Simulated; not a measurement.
SnCl2: stable or not

It was reached by relaxing an invented guess, and it needn't be the stable form of this composition.

These are results of DFT PBE, scalar-relativistic, plane waves, PAW, not measurements. Settings of the last relaxation (3-atom cell): 420 eV, 6×6×1 k points, Gaussian smearing of 0.02 eV, no spin polarisation.

This is a two-dimensional sheet: the third axis spans vacuum and isn't periodic.

```cif
data_structure
_symmetry_space_group_name_H-M 'P 1'
_symmetry_Int_Tables_number 1
_cell_length_a 4.2968
_cell_length_b 4.2968
_cell_length_c 28.9608
_cell_angle_alpha 90.000
_cell_angle_beta 90.000
_cell_angle_gamma 120.000
_cell_volume 463.06
loop_
_atom_site_label
_atom_site_type_symbol
_atom_site_fract_x
_atom_site_fract_y
_atom_site_fract_z
_atom_site_occupancy
Sn1 Sn 0.00000 0.00000 0.29415 1
Cl1 Cl 0.66667 0.33333 0.34549 1
Cl2 Cl 0.33333 0.66667 0.24282 1
```

The zero of energy is the elements' standard structures at the same level (Cl₂ as a molecule); no fitted shifts are applied. The references include grey tin.

Question: These tests were run: energy against the elements; phonons on a 3×3×1 q mesh. What do they show?

Answer:

```tsv
test	result
energy against the elements	−1.016 eV/atom
phonons on a 3×3×1 q mesh	imaginary modes down to 70i cm⁻¹
```

It fails one test: phonons on a 3×3×1 q mesh. So it isn't even a local minimum.

The run for the phonons used a 6×6×1 k mesh.

Wall-clock times, where recorded: PBE single point (3 atoms), 4.4 s; PBE cell relaxation (3 atoms), 13 s; PBE phonon run, 6.7 min. They ran on one thread of Arm Neoverse V2. Launch command: `dft run input.yaml --threads 1 --pin off --max-ram 3072MiB --backend cpu --events-out ev --progress --plain --runs-dir out`. Each time covers all that its run computed. The hosts were shared with other jobs. The program was a development build.
